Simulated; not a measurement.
Put KZr3O6 in R-3m (No. 166): K on 3a; Zr on 9e; O on 18h. The cell of KZr3O6 is invented: 3-, 6-connected net, the two elements on its two kinds of vertex, guests in its cages (guest K).

Method: DFT PBE, scalar-relativistic, plane waves, PAW. Cutoff 420 eV, Γ-centred mesh, Gaussian smearing, no spin polarisation.

Energies over the elements count from the elements' standard structures at the same level (O₂ as a molecule), with no fitted energy shifts.

Q: Predict the relaxed structure.

A:

Space group R-3m:H (No. 166). a = 8.006 Å, b = 8.006 Å, c = 7.207 Å, α = 90.00°, β = 90.00°, γ = 120.00°
| atom | site | symmetry | x | y | z |
| --- | --- | --- | --- | --- | --- |
| K | 3a | -3m | 0.0000 | 0.0000 | 0.0000 |
| Zr | 9e | .2/m | 0.1667 | 0.3333 | 0.3333 |
| O | 18h | .m | 0.8680 | 0.1320 | 0.3616 |

K has 6 O at 2.80 Å, 6 O at 3.18 Å, 6 Zr at 3.33 Å and 6 Zr at 4.00 Å; Zr has 4 O at 2.12 Å, 2 O at 2.25 Å, 2 K at 3.33 Å, 4 Zr at 3.33 Å, 4 O at 3.67 Å, 4 Zr at 4.00 Å and 2 K at 4.00 Å; O is surrounded by 2 Zr at 2.12 Å, 1 Zr at 2.25 Å, 5 O at 2.71–2.97 Å, 1 K at 2.80 Å, 2 O at 3.17 Å and 1 K at 3.18 Å. Another local minimum with the same sites may exist.

Q: And its energy and gap?

A: The energy over the elements is −2.83 eV/atom. The gap on the 6×6×6 mesh of the 10-atom cell is 0 eV (a metal). Whether it is stable depends on the other phases of the system, which aren't compared here.

The last run used Gaussian smearing of 0.10 eV. An odd number of electrons in the primitive cell allows no gap without spin; a larger cell or a magnetic state could open one. Symmetry constrained the relaxation, so the result can be a saddle point.

Wall times with 10 atoms in the input, where recorded: PBE single point (2 runs), 4.4 to 13 s each; PBE cell relaxation (2 runs), 33 to 67 s each. They ran on one thread of Arm Neoverse V1. Launch command: `dft run input.yaml --threads 1 --pin off --max-ram 2560MiB --backend cpu --events-out ev --progress --plain --runs-dir out`. The times give a sense of scale, and aren't a controlled comparison. The hosts were shared, so the times are rough. The program was a development build.
